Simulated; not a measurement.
Theory: DFT PBE, scalar-relativistic, plane waves, PAW. Settings: cutoff 420 eV, Γ-centred meshes spaced at most about 0.3 Å⁻¹, and about 0.25 Å⁻¹ or finer for metals (2π included), Gaussian smearing. No spin polarisation.

All energies are static (0 K, no zero-point motion).

Compare these two cells of LiGeH₃, each relaxed at this level.

1.

```
CELL_PARAMETERS angstrom
3.83518 0.00000 0.00000
0.00000 3.83518 0.00000
0.00000 0.00000 3.83518
ATOMIC_POSITIONS crystal
Li 0.00000 0.00000 0.00000
Ge 0.50000 0.50000 0.50000
H 0.00000 0.50000 0.50000
H 0.50000 0.50000 0.00000
H 0.50000 0.00000 0.50000
```

2.

```
CELL_PARAMETERS angstrom
3.49398 0.00000 0.00000
0.00000 3.49398 0.00000
0.00000 0.00000 3.49398
ATOMIC_POSITIONS crystal
Li 0.50000 0.50000 0.50000
Ge 0.00000 0.00000 0.00000
H 0.50000 0.50000 0.00000
H 0.00000 0.50000 0.50000
H 0.50000 0.00000 0.50000
```

Question: Which placement of the atoms is lower in energy, and by how much?

Answer: Cell 1 is lower, by 160 meV/atom. The two share one framework of sites and differ in which element sits where. Cell 1 has the cubic perovskite type, space group Pm-3m (No. 221), 11.3 Å³/atom and no gap on its mesh; cell 2 has the cubic perovskite type, space group Pm-3m (No. 221), 8.5 Å³/atom and no gap. Counting H atoms around Ge and Li (those within 1.25 times the shortest such distance or 1.15 times the sum of covalent radii; the shortest distance is added where it is long for a bond), cell 1 has Li 12 from 2.7 Å, Ge 6 and cell 2 has Li 6, Ge 12 from 2.5 Å. The lower one is the more open, so pressure narrows the difference. Even the lower one lies +0.24 eV/atom against the reference forms of the elements (uncorrected), so neither is stable at this level. Both come from invented guesses. The lowest form computed isn't among them: it has space group P4mm (No. 99), 16.7 Å³/atom and lies 87 meV/atom below the best shown.

With hydrogen, zero-point motion can shift such differences by 10 meV/atom or more.
